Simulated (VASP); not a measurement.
# B9HN9 in VASP: notebook, part 2 of 2

VASP 6.6.1. The steps go on from the part before.

## 3. Single point, r2SCAN, collinear spin, typed start

File POSCAR:

```
B9HN9
1.0
    7.5300000000      0.0000000000      0.0000000000
   -3.7650000000      6.5211710000      0.0000000000
    0.0000000000      0.0000000000     11.0000000000
B N H
9 9 1
Direct
    0.0015673176      0.0032647877      0.0871686810
    0.0015678295      0.3374189675      0.0871697664
    0.0018428523      0.6704814954      0.0845324814
    0.3349026066      0.0032654655      0.0871687839
    0.3351733349      0.3371433142      0.1050595881
    0.3348965121      0.6707457642      0.0871706038
    0.6685072163      0.0038104064      0.0885791241
    0.6690559783      0.3374190077      0.0871699469
    0.6690546421      0.6707460095      0.0871703926
    0.2229391115      0.1126743511      0.0886009868
    0.2229361211      0.4493775849      0.0886061396
    0.2239773587      0.7815449951      0.0846960303
    0.5573503540      0.1149709632      0.0886131268
    0.5596455949      0.4493776381      0.0886059095
    0.5573469147      0.7814893624      0.0886234881
    0.8908247095      0.1149707224      0.0886125636
    0.8907748966      0.4483456105      0.0846989463
    0.8907719427      0.7815446089      0.0846953467
    0.3351650066      0.3371254453      0.2376036940
```

File INCAR.step1:

```
SYSTEM = B9HN9
ALGO = Normal
EDIFF = 1E-4
ENCUT = 520
GGA = PE
ISMEAR = 0
ISPIN = 2
LASPH = .True.
LCHARG = .False.
LREAL = Auto
LWAVE = .True.
MAGMOM = 0 0 0 0 0 0 0 0 0 0 0 0 0 0 0 0 0 0 1
NBANDS = 56
NELM = 150
PREC = Accurate
SIGMA = 0.05
```

File INCAR.step2:

```
SYSTEM = B9HN9
ALGO = Normal
EDIFF = 1E-6
ENCUT = 520
ISIF = 2
ISMEAR = 0
ISPIN = 2
ISTART = 1
LASPH = .True.
LCHARG = .False.
LMIXTAU = .True.
LORBIT = 11
LREAL = Auto
LWAVE = .False.
MAGMOM = 0 0 0 0 0 0 0 0 0 0 0 0 0 0 0 0 0 0 1
METAGGA = R2SCAN
NBANDS = 56
NELM = 150
PREC = Accurate
SIGMA = 0.05
```

File KPOINTS:

```
k-points
0
Gamma
  2 2 1
  0 0 0
```

Potentials or basis: VASP PAW PBE potentials, release 64 (B, N, H).

The run is started by

```bash
$ cat potpaw_PBE.64/B/POTCAR potpaw_PBE.64/N/POTCAR potpaw_PBE.64/H/POTCAR > POTCAR
$ cp INCAR.step1 INCAR
$ mpirun -np 1 vasp_std > vasp.out
$ cp INCAR.step2 INCAR
$ mpirun -np 1 vasp_std > vasp.out
```

OUTCAR:

```text
SYSTEM = B9HN9
   EDIFF = 1E-6
   ENCUT = 520
   ISIF = 2
   ISMEAR = 0
   ISPIN = 2
   ISTART = 1
   LASPH = .True.
   LORBIT = 11
   LREAL = Auto
   METAGGA = R2SCAN
   NELM = 150
   PREC = Accurate

 ion  position               nearest neighbor table
   1  0.002  0.003  0.087-  10 1.44  18 1.45  16 1.45
   2  0.002  0.337  0.087-  11 1.44  17 1.45  16 1.45
   3  0.002  0.670  0.085-  18 1.45  12 1.45  17 1.45
   4  0.335  0.003  0.087-  10 1.44  12 1.45  13 1.45
   5  0.335  0.337  0.105-  19 1.46  10 1.47  11 1.47  14 1.47
   6  0.335  0.671  0.087-  11 1.44  12 1.45  15 1.45
   7  0.669  0.004  0.089-  13 1.45  16 1.45  15 1.45
   8  0.669  0.337  0.087-  14 1.44  17 1.45  13 1.45
   9  0.669  0.671  0.087-  14 1.44  18 1.45  15 1.45
  10  0.223  0.113  0.089-   1 1.44   4 1.44   5 1.47
  11  0.223  0.449  0.089-   6 1.44   2 1.44   5 1.47
  12  0.224  0.782  0.085-   6 1.45   4 1.45   3 1.45
  13  0.557  0.115  0.089-   7 1.45   4 1.45   8 1.45
  14  0.560  0.449  0.089-   9 1.44   8 1.44   5 1.47
  15  0.557  0.781  0.089-   7 1.45   6 1.45   9 1.45
  16  0.891  0.115  0.089-   7 1.45   2 1.45   1 1.45
  17  0.891  0.448  0.085-   8 1.45   2 1.45   3 1.45
  18  0.891  0.782  0.085-   9 1.45   1 1.45   3 1.45
  19  0.335  0.337  0.238-   5 1.46

  LATTYP: Found a hexagonal cell.
 ALAT       =     7.5300000000
 C/A-ratio  =     1.4608233732

  Lattice vectors:

 A1 = (   7.5300000000,   0.0000000000,   0.0000000000)
 A2 = (  -3.7650000000,   6.5211710000,   0.0000000000)
 A3 = (   0.0000000000,   0.0000000000,  11.0000000000)

Analysis of symmetry for initial positions (statically):
=====================================================================
 Subroutine PRICEL returns:
 Original cell was already a primitive cell.

 Routine SETGRP: Setting up the symmetry group for a
 hexagonal supercell.

 Subroutine GETGRP returns: Found  2 space group operations
[... 210 lines left out ...]
      5     -20.2532      1.00000
      6     -20.2531      1.00000
[... 142 lines left out ...]
     47       4.1484      0.00000
     48       4.4684      0.00000
 Fermi energy:        -3.1230163911

 spin component 2

 k-point     1 :       0.0000    0.0000    0.0000
  band No.  band energies     occupation
      1     -22.2190      1.00000
      2     -20.2446      1.00000
      3     -20.2438      1.00000
      4     -20.2437      1.00000
      5     -20.1707      1.00000
      6     -20.1705      1.00000
[... 142 lines left out ...]
     47       4.1742      0.00000
     48       4.4174      0.00000
 [bands above 48 left out]

------------------------ aborting loop because EDIFF is reached ----------------------------------------

  FORCE on cell =-STRESS in cart. coord.  units (eV):
  Direction    XX          YY          ZZ          XY          YZ          ZX
  --------------------------------------------------------------------------------------
  -------------------------------------------------------------------------------------
  Total       -2.0115396     -2.0111426     -0.2711613      0.0000000      0.0008453      0.0000000
  in kB       -5.9665861     -5.9654086     -0.8043130      0.0000000      0.0025074      0.0000000
  external PRESSURE =      -4.2454359 kB  Pullay stress =       0.0000000 kB

 VOLUME and BASIS-vectors are now :
 -----------------------------------------------------------------------------
  energy-cutoff  :      520.00
  volume of cell :      540.15
      direct lattice vectors                 reciprocal lattice vectors
     7.530000000  0.000000000  0.000000000     0.132802125  0.076673346  0.000000000
    -3.765000000  6.521171000  0.000000000     0.000000000  0.153346692  0.000000000
     0.000000000  0.000000000 11.000000000     0.000000000  0.000000000  0.090909091

 POSITION                                       TOTAL-FORCE (eV/Angst)
 -----------------------------------------------------------------------------------
     -0.00049      0.02129      0.95886        -0.003381     -0.004479     -0.000825
     -1.25858      2.20037      0.95887        -0.004546     -0.000129     -0.000831
     -2.51049      4.37232      0.92986         0.000000     -0.000425     -0.003413
      2.50952      0.02129      0.95886         0.003381     -0.004479     -0.000825
      1.25451      2.19857      1.15566         0.000000      0.000999     -0.017682
     -0.00359      4.37405      0.95888        -0.000716      0.005512     -0.000657
[... 11 lines left out ...]
      3.76500      5.09659      0.93165        -0.000004      0.000638     -0.000520
      1.25452      2.19845      2.61364         0.000000     -0.000019      0.018349
 -----------------------------------------------------------------------------------
    total drift:                                0.006578      0.001642     -0.000671

  FREE ENERGIE OF THE ION-ELECTRON SYSTEM (eV)
  ---------------------------------------------------
  free  energy   TOTEN  =      -174.4203266927 eV

  energy  without entropy=     -174.4203266927  energy(sigma->0) =     -174.42032669

 total charge

# of ion       s       p       d       tot
------------------------------------------
    1        0.743   1.401   0.000   2.144
    2        0.743   1.402   0.000   2.144
    3        0.742   1.395   0.000   2.137
    4        0.743   1.401   0.000   2.144
    5        0.718   1.397   0.000   2.114
    6        0.743   1.402   0.000   2.144
[... 11 lines left out ...]
   18        1.237   2.819   0.000   4.056
   19        0.465   0.009   0.000   0.474
--------------------------------------------------
tot         18.262  37.886   0.000  56.148

 magnetization (x)

# of ion       s       p       d       tot
------------------------------------------
    1       -0.001  -0.002   0.000  -0.004
    2       -0.001  -0.002   0.000  -0.004
    3       -0.000   0.001   0.000   0.001
    4       -0.001  -0.002   0.000  -0.004
    5       -0.009  -0.015   0.000  -0.024
    6       -0.001  -0.002   0.000  -0.004
[... 11 lines left out ...]
   18        0.000   0.005   0.000   0.006
   19        0.276   0.000   0.000   0.276
--------------------------------------------------
tot          0.282   0.304   0.000   0.586
```

OUTCAR.step1:

```text
SYSTEM = B9HN9
   EDIFF = 1E-4
   ENCUT = 520
   GGA = PE
   ISMEAR = 0
[... 585 lines left out ...]
      1.25451      2.19857      1.15566        -0.000000      0.000968      0.462205
     -0.00359      4.37405      0.95888        -0.008885     -0.012684     -0.011763
[... 11 lines left out ...]
      3.76500      5.09659      0.93165         0.002877     -0.000996     -0.000805
      1.25452      2.19845      2.61364        -0.000000     -0.000003     -0.216174
 -----------------------------------------------------------------------------------
    total drift:                                0.006948      0.001994     -0.000328

  FREE ENERGIE OF THE ION-ELECTRON SYSTEM (eV)
  ---------------------------------------------------
  free  energy   TOTEN  =      -159.4840401875 eV

  energy  without entropy=     -159.4840401875  energy(sigma->0) =     -159.48404019
```

OSZICAR.step1:

```text
N       E                     dE             d eps       ncg     rms          rms(c)
DAV:   1     0.610878108490E+03    0.61088E+03   -0.29310E+04   680   0.103E+03
DAV:   2    -0.758610824748E+02   -0.68674E+03   -0.65707E+03   984   0.259E+02
[... 13 lines left out ...]
DAV:  16    -0.159479137516E+03   -0.67595E-02   -0.70707E-04   624   0.822E-02    0.310E-02
DAV:  17    -0.159482469885E+03   -0.33324E-02   -0.39315E-04   656   0.507E-02    0.139E-02
DAV:  18    -0.159483604706E+03   -0.11348E-02   -0.11591E-04   640   0.281E-02    0.603E-03
DAV:  19    -0.159483898493E+03   -0.29379E-03   -0.22908E-05   560   0.129E-02    0.373E-03
DAV:  20    -0.159483999559E+03   -0.10107E-03   -0.89837E-06   568   0.724E-03    0.180E-03
DAV:  21    -0.159484040187E+03   -0.40629E-04   -0.35213E-06   560   0.437E-03
   1 F= -.15948404E+03 E0= -.15948404E+03  d E =-.286230E-16  mag=     1.0000
```

Wall time 15 min (1 thread of Intel Xeon Platinum 8488C (Sapphire Rapids), shared host); peak memory 0.93 GiB.

What came out:

* Free energy: -174.4203 eV
* Largest force: 0.018 eV/Å
* Band gap on the k mesh: 1.74 eV, indirect (least direct gap 1.85 eV)
* Net moment: 1.00 μB per cell
* Site moments: B -0.00, +0.00, -0.02; N +0.10, +0.01; H +0.28 μB
* Valence electrons inside the program's atomic spheres: B 2.14, 2.11, 2.13; N 4.04, 4.06, 4.05; H 0.47

Forces in eV/Å, atoms in the order of the input:
```
B   -0.003 -0.004 -0.001
B   -0.005  0.000 -0.001
B    0.000  0.000 -0.003
B    0.003 -0.004 -0.001
B    0.000  0.001 -0.018
B   -0.001  0.006 -0.001
B    0.000 -0.002  0.000
B    0.005  0.000 -0.001
B    0.001  0.006 -0.001
N    0.000  0.001  0.003
N    0.001 -0.001  0.002
N    0.000  0.001 -0.001
N   -0.007  0.004  0.001
N   -0.001 -0.001  0.002
N    0.000 -0.007  0.000
N    0.007  0.004  0.001
N    0.000 -0.001 -0.001
N    0.000  0.001 -0.001
H    0.000  0.000  0.018
```

Levels at points of the mesh, in eV from the valence-band top:
Spin up:
| k point | band 34 | band 35 | band 36 | band 37 | band 38 | band 39 | band 40 | band 41 |
| --- | --- | --- | --- | --- | --- | --- | --- | --- |
| (0.00, 0.00, 0.00) | -1.62 | -0.34 | -0.34 | -0.30 | 5.02 | 5.15 | 5.63 | 6.42 |
| (0.50, 0.00, 0.00) | -1.42 | -1.34 | -1.23 | 0.00 | 5.26 | 5.82 | 5.88 | 5.90 |
| (0.00, 0.50, 0.00) | -1.42 | -1.34 | -1.23 | 0.00 | 5.26 | 5.82 | 5.88 | 5.90 |
Spin down:
| k point | band 33 | band 34 | band 35 | band 36 | band 37 | band 38 | band 39 | band 40 |
| --- | --- | --- | --- | --- | --- | --- | --- | --- |
| (0.00, 0.00, 0.00) | -1.58 | -1.58 | -0.16 | -0.16 | 1.74 | 5.06 | 5.15 | 5.84 |
| (0.50, 0.00, 0.00) | -1.30 | -1.25 | -1.18 | -1.07 | 1.85 | 5.30 | 5.83 | 5.91 |
| (0.00, 0.50, 0.00) | -1.30 | -1.25 | -1.18 | -1.07 | 1.85 | 5.30 | 5.83 | 5.91 |

Caveat: the k mesh is coarse (spacing up to 0.48 Å⁻¹), so the values aren't converged; the PAW data sets were made with another functional, which shifts forces and pressure a little. r2SCAN opens gaps a little over a GGA but as a rule still falls short of measured ones.
